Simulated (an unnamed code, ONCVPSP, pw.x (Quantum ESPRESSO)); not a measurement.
# From atom to crystal: ONCV potential for aluminium

Al, optimised norm-conserving Vanderbilt (ONCV), made with ONCVPSP 4.0.1.1 (patched build) (LDA (Perdew-Wang 92), scalar-relativistic). Core [Ne], reference 3s2 (charge +1). Waves: 3s: rc 1.80 bohr, ncon 4, nbas 8, qcut 3 1/bohr, local; p scattering state at 0.23 Ha: rc 2.00 bohr, ncon 4, nbas 8, qcut 3.7 1/bohr, 2 projectors, debl 3 Ha; d scattering state at 0.36 Ha: rc 1.80 bohr, ncon 4, nbas 9, qcut 4.7 1/bohr, 2 projectors, debl 2.9 Ha. Local part: the s channel. Core correction: none.

In the p channel the program set the typed energies aside and used 0.050, 3.050 Ha.

Crystal test: diamond Al in pw.x 7.5, no spin, 8³ k-points, Fermi–Dirac smearing 0.01 Ry, cutoffs 100/400 Ry. The reference is all-electron LAPW (unnamed code) with the same functional, mesh and smearing; V0 and B0 come from Birch–Murnaghan fits to the pressures at five volumes. Errors are pseudo minus all-electron; Δ is the rms difference of the E(V) curves that follow from these fits, minima aligned, over ±6 % about the mean V0. Mesh and smearing are coarse, so the numbers serve the comparison and aren't converged zero-temperature values; the lattice is a test structure that the element need not adopt.

All-electron: a0 = 5.952 Å (V0 = 26.36 Å³/atom), B0 = 40.9 GPa.

Question: How far does the potential miss the all-electron equation of state?

Answer: mean pressure error (GPa): -0.80; a0 (Å): 5.913; a0 error (%): -0.66; B0 error (%): +1.7; Δ (meV/atom): 4.7. This is a poor potential for the solid.

| V (Å³/atom) | P all-electron (GPa) | P pseudo (GPa) |
| --- | --- | --- |
| 25.051 | 2.31 | 1.37 |
| 25.710 | 1.07 | 0.21 |
| 26.369 | -0.01 | -0.81 |
| 27.028 | -0.97 | -1.71 |
| 27.687 | -1.82 | -2.50 |

Question: At the middle volume, how do free energy and pressure move when the wave cutoff is lowered (ecutrho kept at four times it)?

Answer:

```tsv
cutoff (Ry)	shift of F (meV/atom)	shift of P (GPa)
45	+12.3	-0.08
60	+6.7	+0.04
80	+4.2	-0.04
```

The run at the middle volume (29 k-points, 7 iterations) took about 58 s on one core of a shared host (Neoverse-N1, 64 threads, 124 GiB, load 51).
